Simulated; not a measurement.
**Property card for ScB2**

These are results of an electronic-structure code, DFT PBE, scalar-relativistic, plane waves, PAW, not measurements.

Plane waves to 420 eV, a k mesh through Γ of 18×18×14 on the computed 3-atom cell and Gaussian smearing (0.10 eV); no spin polarisation.

The structure is relaxed at this level of theory with its symmetry kept, and needn't be the ground state of this composition.

```cif
data_structure
_symmetry_space_group_name_H-M 'P6/mmm'
_symmetry_Int_Tables_number 191
_cell_length_a 3.1424
_cell_length_b 3.1424
_cell_length_c 3.5239
_cell_angle_alpha 90.000
_cell_angle_beta 90.000
_cell_angle_gamma 120.000
_cell_volume 30.13
loop_
_atom_site_label
_atom_site_type_symbol
_atom_site_symmetry_multiplicity
_atom_site_Wyckoff_symbol
_atom_site_fract_x
_atom_site_fract_y
_atom_site_fract_z
_atom_site_occupancy
Sc1 Sc 1 a 0.00000 0.00000 0.00000 1
B1 B 2 d 0.33333 0.66667 0.50000 1
```

```json
{
 "Space group": "P6/mmm (No. 191)",
 "Volume per atom": "10.04 Å³",
 "Formation energy from the elements' standard states (uncorrected)": "-0.843 eV/atom",
 "Kohn–Sham band gap": "none (metal)",
 "Density of states at the Fermi level": "1.0 states/eV per cell",
 "Orbital (Löwdin) character within 0.5 eV of the Fermi level": "Sc 3d 66 %, B 2p 30 %",
 "Bader charge by site (e)": "Sc (1 in the cell) 1.53, B (2 in the cell) -0.76"
}
```

It comes from a database structure that was distorted and then relaxed. Löwdin shares on free-atom orbitals overweight diffuse shells.

Wall-clock times with 3 atoms in the input, where recorded: PBE single point, 45 s; PBE cell relaxation, 49 s. They ran on one thread of Intel Xeon at 2.7 GHz. Launch command: `dft run input.yaml --threads 1 --pin off --max-ram 2560MiB --backend cpu --events-out ev --progress --plain --runs-dir out`. The times give a sense of scale, and aren't a controlled comparison. The hosts were shared, so the times are rough. The program was a development build.
